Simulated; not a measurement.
**Structures of Si$_{3}$As: which is lowest?**

Plane-wave DFT with scalar-relativistic PAW potentials, cutoff 500 eV, Γ-centred meshes chosen by cell and gap, Gaussian smearing with energies taken to zero width. Every cell was relaxed (cell and atoms) in a run of its own, within the symmetry of its start. Functional: r2SCAN.

Relaxed structures (starts from databases or built by putting these elements on another compound's sites):
A. Fm-3m, 4 atoms in the computed cell, a = 6.289 Å; sites (symmetry × multiplicity) Si -43m × 8 + m-3m × 4, As m-3m × 4; start: built
B. Pm-3n, 8 atoms in the computed cell, a = 5.066 Å; sites (symmetry × multiplicity) Si -4m.2 × 6, As m-3. × 2; start: built

Problem. Rank them by energy. Could pressure change the order?

Solution.
| structure | group | E − E(lowest) (meV/atom) | V (Å³/atom) | gap on mesh (eV) |
| --- | --- | --- | --- | --- |
| A | Fm-3m | 0.0 | 15.55 | 0.00 |
| B | Pm-3n | 111 | 16.25 | 0.00 |

A is lowest, 111 meV/atom under B. The lowest is also the densest of these, so pressure wouldn't bring one of the others in at first order. Other structures may lie lower than all of these, and vibrations aren't counted.

Cost: of two timed runs behind this (r2SCAN cell relaxation; inputs of 4 to 8 atoms), the shorter took 29 s of wall time and the longer 68 s, on one thread of Intel Xeon 6975P-C (Granite Rapids). The hosts were shared, and the program was a development build.
